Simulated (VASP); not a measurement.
# NaI: options of its dispersion term

NaI, I4_1/amd (no. 141), 4 atoms in the cell. PBE with TS with self-consistent screening; PAW potentials I, Na_pv (PBE set). VASP 6.6.1.

Wanted: energy within 2 meV/atom; pressure within 0.1 GPa.

POSCAR:
```
NaI
1.0
   -2.2145135000      2.2145135000      8.3637720000
    2.2145135000     -2.2145135000      8.3637720000
    2.2145135000      2.2145135000     -8.3637720000
I Na
2 2
Direct
    0.0000000000      0.0000000000      0.0000000000
    0.7500000000      0.2500000000      0.5000000000
    0.5000000000      0.5000000000      0.0000000000
    0.2500000000      0.7500000000      0.5000000000
```

## Self-consistent screening

| Self-consistent screening | Energy less reference (meV/atom) | Pressure (GPa) | SCF iterations |
|---|---|---|---|
| default | 0.0 | -1.19 | 15 |
| SCSRAD = 30 | 0.2 | -1.18 | 15 |
| SCSRAD = 60 | 0.0 | -1.19 | 15 |
| LSCALER0 = F | 99.4 | -0.62 | 15 |

Chosen: default.

## The input

INCAR:
```
  PREC = Accurate
  ENCUT = 520
  EDIFF = 1E-7
  ISMEAR = 0
  SIGMA = 0.02
  LREAL = False
  LASPH = True
  ALGO = Normal
  NELM = 100
  ISIF = 2
  LWAVE = False
  LCHARG = False
  IVDW = 2
  LVDWSCS = True
```

KPOINTS:
```
k-points
0
Gamma
  6 6 6
```

Commands:
```
cat potpaw_PBE.64/I/POTCAR potpaw_PBE.64/Na_pv/POTCAR > POTCAR
mpirun -np 1 vasp_std > vasp.out
```

Limits: this is another structure than the stable one of the compound; the k mesh, the cutoff and the smearing weren't tested, and some of these options change the model, not its accuracy.

The chosen input took VASP 6.6.1 300 s on 1 core (Intel Xeon Platinum 8488C (Sapphire Rapids)), a shared host.
